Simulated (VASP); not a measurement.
GeSe, 2 atoms in the cell. It takes space group F-43m (No. 216, cubic). Conventional cell: a = 6.302 Å, b = 6.302 Å, c = 6.302 Å, α = 90.00°, β = 90.00°, γ = 90.00°. Around Ge (site symmetry -43m) lie 4 Se at 2.73 Å. Around Se (site symmetry -43m) lie 4 Ge at 2.73 Å. The cell was built by a generator and needn't be a form met in nature.

| Item | Value |
| --- | --- |
| Program | VASP 6.6.1 |
| Task | single point |
| Functional | PBE |
| Potentials or basis | VASP PAW PBE potentials, release 64 (Ge_d, Se) |
| Cutoff | 520 eV |
| k mesh | 6 × 6 × 6 |
| Occupations | fermi-dirac, width 0.02 eV |
| Spin | no spin polarisation |
| Dipole correction | no |
| Further INCAR settings | ALGO = Fast; EDIFF = 1e-06; NBANDS = 17 |

Potentials or basis: VASP PAW PBE potentials, release 64 (Ge_d, Se).

The run is started by

```bash
$ cat potpaw_PBE.64/Ge_d/POTCAR potpaw_PBE.64/Se/POTCAR > POTCAR
$ mpirun -np 1 vasp_std > vasp.out
```

Hardware: 1 thread of Intel(R) Xeon(R) Platinum 8488C (Sapphire Rapids), with other jobs on the host.

How long does it take, and how much memory?

Run time: 26 s on 1 thread of Intel(R) Xeon(R) Platinum 8488C (Sapphire Rapids) (shared host), peak memory 0.2 GiB. Counts: scf iterations 13, k points 16.
